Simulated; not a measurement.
Computed with DFT PBE, scalar-relativistic, plane waves, PAW. Settings: cutoff 420 eV, Γ-centred meshes spaced at most about 0.3 Å⁻¹, and about 0.25 Å⁻¹ or finer for metals (2π included), Gaussian smearing. No spin polarisation in the final relaxations.

Each of these unrelaxed guesses is relaxed in cell and atoms within its symmetry. A guess keeps its type if space group and coordination stay and the shape of the cell changes little (axis ratios within about 15 %, angles within 6°); the volume may change.

1. YbHf

```
CELL_PARAMETERS angstrom
3.25395 0.00000 0.00000
0.00000 3.25395 0.00000
0.00000 0.00000 4.41289
ATOMIC_POSITIONS crystal
Yb 0.50000 0.50000 0.50000
Hf 0.00000 0.00000 0.00000
```

2. MgBe2S3

```
CELL_PARAMETERS angstrom
2.69877 -4.53234 0.00000
2.69877 4.53234 0.00000
0.00000 0.00000 4.18760
ATOMIC_POSITIONS crystal
Mg 0.00000 0.00000 0.00000
Be 0.50000 0.00000 0.50000
Be 0.00000 0.50000 0.50000
S 0.66109 0.33891 0.00000
S 0.33891 0.66109 0.00000
S 0.50000 0.50000 0.50000
```

**Question.** Which guesses survive the relaxation?

**Answer.** Guess 1 keeps its type.

```tsv
guess	kept	start group	end group	V start (Å³/atom)	V end	b/a and c/a, end over start	nearest neighbours start	nearest neighbours end
1	yes	P4/mmm	P4/mmm	23.4	25.4	1.00, 1.10	Hf 12, Yb 12	Hf 12, Yb 12
2	no	Cmmm	Cmmm	17.1	16.9	2.00, 0.92	Be 8, Mg 18, S 7/8	Be 6, Mg 6, S 4
```

Neighbours count within 15 % of an atom's shortest distance; end groups are read at 0.02 Å (0.05 Å in metals).

Spin–orbit coupling, which can matter for Hf, is left out. The 4f shell of Yb is treated without a Hubbard U. Trial moments died out on the coarse mesh in YbHf P4/mmm; another magnetic start might hold. Cells relaxed within their symmetry can be saddle points.

In counts of neighbours, a slash parts the counts of unlike sites.

Wall-clock times, where recorded: PBE single point (2 runs, 2 atoms), 2.3 to 13 s each; PBE cell relaxation (2 runs, 2 to 6 atoms), 2.5 to 2.7 min each. They ran on one thread of Arm Neoverse V1 or Arm Neoverse V2. Launch command: `dft run input.yaml --threads 1 --pin off --max-ram 2560MiB --backend cpu --events-out ev --progress --plain --runs-dir out`. Each time covers all that its run computed. The hosts were shared, and the program was a development build.
